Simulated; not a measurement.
A trial cell of Zn3Cd2Te5, before relaxation:

```cif
data_structure
_symmetry_space_group_name_H-M 'I4/mmm'
_symmetry_Int_Tables_number 139
_cell_length_a 4.2153
_cell_length_b 4.2153
_cell_length_c 29.8065
_cell_angle_alpha 90.000
_cell_angle_beta 90.000
_cell_angle_gamma 90.000
_cell_volume 529.62
loop_
_atom_site_label
_atom_site_type_symbol
_atom_site_symmetry_multiplicity
_atom_site_Wyckoff_symbol
_atom_site_fract_x
_atom_site_fract_y
_atom_site_fract_z
_atom_site_occupancy
Zn1 Zn 4 e 0.50000 0.50000 0.40000 1
Zn2 Zn 2 b 0.50000 0.50000 0.00000 1
Cd1 Cd 4 e 0.50000 0.50000 0.20000 1
Te1 Te 2 a 0.00000 0.00000 0.00000 1
Te2 Te 4 e 0.50000 0.50000 0.10000 1
Te3 Te 4 e 0.00000 0.00000 0.20000 1
```

Computed with DFT PBE, scalar-relativistic, plane waves, PAW. Cutoff 420 eV, Gaussian smearing, Γ-centred meshes. Cell and atoms relax on a converged mesh. In metals the finer mesh still leaves noise of several meV/atom or more. The steps can't lower the symmetry of their start. No spin polarisation.

A guess keeps its type if space group and coordination stay and the shape of the cell changes little (axis ratios within about 15 %, angles within 6°); the volume may change.

Question: Does this structure survive the relaxation?

Answer: It keeps its type. The symmetry stays I4/mmm (No. 139). The volume per atom shrinks by 1.7 %, from 26.5 to 26.0 Å³. The shortest distance goes from 2.98 Å (Cd–Te and Zn–Te) to 2.76 Å (Zn–Te). The ratio c/a of the conventional cell changes by a factor of 0.99. Counting neighbours within 15 % of an atom's shortest distance, the start has Cd 6, Te 6, Zn 6 and the end Cd 6, Te 6, Zn 6.

Energies over the elements count from the elements' standard structures at the same level, with no fitted energy shifts.

Question: At what energy does it end?

Answer: −0.20 eV/atom. Whether it is stable depends on the other phases of the system, which aren't compared here.

The last run used a 12×12×12 mesh for its 10-atom cell and Gaussian smearing of 0.10 eV. Spin–orbit coupling, which can matter for Te, is left out. The reference form of Te is held partly by dispersion forces, which this level lacks. Symmetry constrained the relaxation, so the result can be a saddle point.

Wall times with 10 atoms in the input, where recorded: PBE single point, 21 s; PBE cell relaxation, 13 min. They ran on 4 threads of Intel Xeon at 2.5 GHz (Skylake/Cascade Lake). Launch command: `dft run input.yaml --threads 4 --pin off --max-ram 8192MiB --backend cpu --events-out ev --progress --plain --runs-dir out`. This isn't a like-for-like benchmark. The hosts were shared, so the times are rough. The program was a development build.
